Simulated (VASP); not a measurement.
## From an unnamed-code input to VASP: RbCl (strained rocksalt)

Unnamed-code input

```yaml
crystal:
  lattice:
    - [0.0, 3.3058128186, 3.4711034595]
    - [3.3058128186, 0.0, 3.4711034595]
    - [3.3058128186, 3.3058128186, 0.0]
  atoms:
    - { symbol: Rb, position: [0.0, 0.0, 0.0] }
    - { symbol: Cl, position: [0.5, 0.5, 0.5] }
kpoints:
  mp_grid: { grid: [6, 6, 6] }
  band_path:
    path:
      - [0.0, 0.0, 0.0]
      - [0.5, 0.0, 0.5]
      - [0.625, 0.25, 0.625]
      - [0.375, 0.375, 0.75]
      - [0.5, 0.5, 0.5]
      - [0.5, 0.25, 0.75]
    npoints: 1
hamiltonian:
  xc: pbe
scf:
  occupations: { method: fermi_dirac, width: 0.02 }
  n_extra_bands: 4
output:
  forces: true
  stress: true
  eigenvalues: true
```

**Question.** Write VASP inputs for this cell and level of theory.

**Answer.** 

INCAR

```
IBRION = -1
LCHARG = .FALSE.
PREC = Accurate
NBANDS = 15
GGA = PE
ENCUT = 520
LASPH = .TRUE.
ISMEAR = -1
LWAVE = .FALSE.
EDIFF = 1E-7
LREAL = .FALSE.
SIGMA = 0.02
NSW = 0
ISIF = 2
NELM = 120
```

KPOINTS

```
KPOINTS created by Atomic Simulation Environment
0
Gamma
6 6 6
0 0 0
```

KPOINTS_OPT

```
special points
6
Reciprocal
0.0000000000 0.0000000000 0.0000000000 1
0.5000000000 0.0000000000 0.5000000000 1
0.6250000000 0.2500000000 0.6250000000 1
0.3750000000 0.3750000000 0.7500000000 1
0.5000000000 0.5000000000 0.5000000000 1
0.5000000000 0.2500000000 0.7500000000 1
```

POSCAR

```
Rb Cl
 1.0000000000000000
     0.0000000000000000    3.3058128186000002    3.4711034595000001
     3.3058128186000002    0.0000000000000000    3.4711034595000001
     3.3058128186000002    3.3058128186000002    0.0000000000000000
 Rb  Cl
   1   1
Cartesian
  0.0000000000000000  0.0000000000000000  0.0000000000000000
  3.3058128185999998  3.3058128185999998  3.4711034594999997
```

VASP ran with the recommended PBE PAW datasets (16 valence electrons in the cell). Other inputs would serve too.

```csv
,unnamed code,VASP
gap between bands v and c,4.79 eV,4.78 eV
least direct gap,4.79 eV,4.78 eV
pressure,0.0 GPa,0.0 GPa
```

The two codes use different PAW datasets and cutoffs. VASP's cell holds 16 valence electrons and the unnamed code's 16. The unnamed code's stress includes a Pulay correction; VASP's doesn't.

Run time: the PBE single point behind this (2 atoms in its input) needed 24 s of wall time on one MPI rank of Intel Xeon Platinum 8488C. Launch command: `mpirun -np 1 vasp_std`. The host was shared with other jobs, which can slow a run.
